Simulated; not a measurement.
# ZnF₂ (Pnma) at 2 levels of theory

One geometry, relaxed with PBE; plane waves with PAW potentials, scalar-relativistic. No spin polarisation. Gaps are the least over mesh and band path; pressure is positive in compression.

```
CELL_PARAMETERS angstrom
10.10002 0.00000 0.00000
0.00000 3.17213 0.00000
0.00000 0.00000 4.96294
ATOMIC_POSITIONS crystal
Zn 0.63570 0.25000 0.04655
Zn 0.86430 0.75000 0.54655
Zn 0.13570 0.25000 0.45345
Zn 0.36430 0.75000 0.95345
F 0.77181 0.25000 0.35075
F 0.72818 0.75000 0.85075
F 0.27181 0.25000 0.14925
F 0.22818 0.75000 0.64925
F 0.46867 0.25000 0.79284
F 0.03133 0.75000 0.29284
F 0.96867 0.25000 0.70716
F 0.53133 0.75000 0.20716
```

```json
{"level": "PBE", "cutoff (eV)": "420", "k mesh": "4×8×6", "gap (eV)": "3.80", "pressure (GPa)": "0.0"}
```

Problem. What comes out on the same cell with r2SCAN?

Solution.
```json
{"level": "r2SCAN", "cutoff (eV)": "500", "k mesh": "4×8×6", "gap (eV)": "4.48", "pressure (GPa)": "-5.3"}
```

It was reached by relaxing an invented guess, and it needn't be the stable form of this composition.

Wall time of the runs with 12 atoms in the input, where recorded: PBE cell relaxation, 7.5 s; PBE single point, 16 s; r2SCAN single point, 26 s. They ran on 4 threads of AMD EPYC 9R45 (Zen 5). This isn't a like-for-like benchmark. The hosts were shared, and the program was a development build.
